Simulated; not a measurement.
## Settings compared: Cu$_{2}$H

The command:

```bash
dft run input.yaml --threads 1 --pin off --max-ram 2560MiB --backend cpu --events-out ev --progress --plain --runs-dir out
```

input.yaml:

```yaml
crystal:
  lattice:
    - [2.19367577, 1.47556675, 0.0]
    - [4.38735154, -2.9511335, 0.0]
    - [0.42050659, 0.0, -4.36715494]
  atoms:
    - { symbol: Cu, position: [0.0, 0.0, 0.0] }
    - { symbol: Cu, position: [0.0, 0.5, 0.0] }
    - { symbol: Cu, position: [0.5, 0.25, 0.5] }
    - { symbol: Cu, position: [0.5, 0.75, 0.5] }
    - { symbol: H, position: [0.75, 0.375, 0.75] }
    - { symbol: H, position: [0.75, 0.875, 0.75] }
kpoints:
  mp_grid: { grid: [7, 4, 4], shift: [0, 0, 0] }
magnetization:
  spin_polarized: true
scf:
  occupations: { method: fermi_dirac, width: 0.0521 }
hamiltonian:
  pseudopotentials: { kind: paw }
  xc: r2scan
  hubbard:
    projectors: all-electron-ortho-atomic
    sites: [{ species: Cu, l: d, u_eff: 5.07 }]
total_charge: 1
basis:
  ecutwfc: 500
output:
  forces: true
  stress: true
  eigenvalues: true
```

Origin of the cell: a known structure type with other elements, at an estimated volume, so it need not be a known compound.

Output of this run (shortened):

```
SCF iter   1: F=—  HF=-26567.672934 eV  Δρ=4.99e-2  dr2=3.07e0  dr2_τ=3.00e-3  dr2_m=0.00e0  M=0.000 μB ∫|m|=0.000 μB  defer=27
SCF iter   2: F=—  HF=-26566.064910 eV  Δρ=2.87e-2  dr2=3.00e-1  dr2_τ=9.03e-3  dr2_m=2.11e-1  M=1.292 μB ∫|m|=1.292 μB  defer=157
SCF iter   3: F=—  HF=-26566.951032 eV  Δρ=3.14e-2  dr2=4.80e-1  dr2_τ=9.18e-3  dr2_m=1.81e-1  M=0.169 μB ∫|m|=0.183 μB  defer=186
SCF iter   4: F=—  HF=-26567.101186 eV  Δρ=2.16e-2  dr2=2.85e-1  dr2_τ=1.72e-3  dr2_m=9.55e-2  M=0.149 μB ∫|m|=0.160 μB  defer=297
SCF iter   5: F=—  HF=-26567.347824 eV  Δρ=6.84e-3  dr2=6.92e-2  dr2_τ=1.70e-4  dr2_m=5.08e-4  M=0.039 μB ∫|m|=0.051 μB  defer=297
[… 3 lines left out …]
SCF iter   9: F=—  HF=-26567.341148 eV  Δρ=4.70e-4  dr2=2.23e-4  dr2_τ=4.03e-7  dr2_m=0.00e0  M=0.000 μB ∫|m|=0.000 μB  defer=154
SCF iter  10: F=—  HF=-26567.341166 eV  Δρ=1.35e-4  dr2=2.78e-5  dr2_τ=7.61e-8  dr2_m=0.00e0  M=0.000 μB ∫|m|=0.000 μB  defer=154
SCF iter  11: F=—  HF=-26567.341177 eV  Δρ=1.94e-5  dr2=7.37e-7  dr2_τ=5.29e-9  dr2_m=0.00e0  M=0.000 μB ∫|m|=0.000 μB  defer=154
SCF iter  12: F=—  HF=-26567.341177 eV  Δρ=1.01e-5  dr2=2.16e-7  dr2_τ=4.56e-10  dr2_m=0.00e0  M=0.000 μB ∫|m|=0.000 μB  defer=154
SCF iter  13: F=-26567.341177 eV  HF=-26567.341177 eV  Δρ=2.40e-6  dr2=1.71e-8  dr2_τ=8.18e-11  dr2_m=0.00e0  M=0.000 μB ∫|m|=0.000 μB
SCF 1 converged in 13 iterations: F = -26567.341177 eV  dr2 = 1.71e-8
SCF converged after 13 iterations
Magnetization: 0.0000 μB (38.5000 up, 38.5000 down)
Absolute magnetization: 0.0000 μB (∫|ρ↑−ρ↓|)
Spin contamination: 0.0000 ħ² per cell (⟨S²⟩ above its minimum at these occupations)
Per-site moments (μB) at R_I (Å): [(0.0, 0.669817), (0.0, 0.669817), (0.0, 0.669817), (0.0, 0.669817), (0.0, 0.669817), (0.0, 0.669817)]
Free energy (F): -26567.341177 eV
Harris-Foulkes:  -26567.341177 eV  (|F-HF|=9.32e-9)
Internal energy: -26567.330138 eV  (E = F + TS)
E sigma→0 (E₀):  -26567.335658 eV
Entropy (-TS):   -0.011039 eV (-1.840 meV/atom)
Fermi energy:    12.992414 eV
--- Per-component energies (eV) ---
  E_band       = -1798.211432
  E_kinetic    = 1215.930290
  E_local      = -17446.145639  (includes V_loc(G=0)·N_el)
  E_nonlocal   = 1608.638246
  E_hartree    = 7699.951473
  E_xc         = -339.020593
  E_vxc        = -501.597591  (∫ρ·V_xc dr)
  E_hubbard    = 1.680083  (on-site DFT+U / exact-exchange correction)
  E_vhub       = -96.324032  (the Hubbard potential's part of the band-sum identity)
  E_paw        = -6738.493506  (= ΣΔE_a)
  E_vpaw       = -2013.334106  (= ΣTr[D̂ρ^β])
  E_aug_tail   = -0.000220  (compensation charges beyond the density's cutoff)
  E_vtau       = 34.719405  (kinetic-family band-sum trace: ∫τ·v_τ [+ j·A + Jᵃ·Aᵃ] dr)
  E_ewald      = -12568.665841
[… 8 lines left out …]
  atom   3  Cu    -0.494796     0.006152     0.563553
  atom   4  Cu    -0.494796     0.006152     0.563553
  atom   5  H      0.000000     0.000000     0.000000
  atom   6  H      0.000000     0.000000     0.000000
  max |Σ_I F_I| component: 5.55e-17 eV/Å
--- Stress (GPa, compression-positive) ---
        3.786533      -0.205034      -6.733634
       -0.205034      -4.512857      -0.805760
       -6.733633      -0.805760       1.038234
  P = ⅓ Tr σ = 0.1040 GPa (1.040 kbar)
Occupation matrices written to <dir>
```

The same input was run again with these changes:

1. `basis.ecutwfc` 500 → "14.7 Ry"
2. `crystal.symmetry` default → { detect: false }
3. `hamiltonian.xc` r2scan → revpbe; `hamiltonian.pseudopotentials` { kind: paw } → { kind: nc }
4. `hamiltonian.hubbard` { projectors: all-electron-ortho-atomic, sites: [{ species: Cu, l: d, u_eff: 5.07 }] } → { sites: [{ species: H, l: f, u_eff: 4.0 }] }; `scf.max_iter` default → 50

```csv
run,end,SCF iterations,P (GPa),max force component (eV/Å),moment (μB),ΔE(σ→0) (meV/atom)
base,converged,13,–,0.564,0.00,0
1,converged,13,–,1.022,0.00,10208.14
2,converged,14,–,0.564,0.00,0.00
3,converged,11,–,0.916,0.00,–
4,input refused,0,–,–,–,–
```

Energies are compared only where functional, datasets, charge and starting cell are the same.

Not properties of the system: run 1 (too coarse or loose: `basis.ecutwfc` = "14.7 Ry").

Caveats of the base run: charged cell with a uniform background, whose pressure depends on convention; no moments, though an odd count or open d shells may carry them; spin is on but no moment was typed; the k mesh is coarse if the cell is a metal.

Run 1: the cutoff lies below the datasets' advice.
Run 3: forces of this functional can be a tenth off on datasets made under PBE; the cutoff lies below the datasets' advice.

The base run took 20 s on 1 thread of Intel(R) Xeon(R) 6975P-C (Granite Rapids), with other jobs on the host, peak memory 0.86 GiB, from the program's own first density.
